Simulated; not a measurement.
# NiS₂, a known structure type with other elements, at an estimated volume

```
Ni S
1.0
     1.66052    2.87611    0.00000
     4.98156   -2.87611    0.00000
     0.00000   -1.91740    5.41634
Ni S
2 4
Direct
  0.00000 0.00000 0.00000
  0.50000 0.50000 0.00000
  0.37500 0.87500 0.75000
  0.87500 0.37500 0.75000
  0.12500 0.62500 0.25000
  0.62500 0.12500 0.25000
```

Level: r2SCAN, collinear spin; 500 eV; 6×3×6 Γ-centred mesh; fermi-dirac occupations (width 0.1 eV); the program, fixed geometry.

The state carries no moments; the state need not be the lowest.

Contacts: Ni–S at 2.35 Å: least valence density 0.50 e/Å³ and ELF 0.34 there. These are pseudo-fields; inside the PAW spheres they differ from the all-electron ones.
Formation energy: -0.20 eV an atom against the elements' usual phases (free molecules for gases, crystals otherwise, with no correction for O₂ or N₂), so it is bound against them; other compounds may still compete. Relaxing would lower it.
Stress: The pressure is -9.0 GPa (compression positive), so with the atoms held at these fractions the cell would first shrink; the forces are large, so a full relaxation may end otherwise. The principal stresses -12.5, -7.3, -7.2 GPa differ, so its shape would change too.
At the Fermi level: It is a metal, with about 2 states/eV a cell as the mean within 0.25 eV of the Fermi level, mostly S p (72 %) and Ni d (25 %).
Forces: The largest is on S5 (and as large on other atoms): 1.80 eV/Å, components (-0.01, 0.00, -1.80). It makes 55° with the line to a nearest neighbour, Ni1 at 2.35 Å.

Origin: a known structure type with other elements, at an estimated volume, so it need not be a known compound. Caveats: the k mesh is coarse if the cell is a metal; atoms or cell far from equilibrium.

Timing: the run behind this (6 atoms in its input) took 4.7 min on one thread (processor not recorded). The program was a development build.
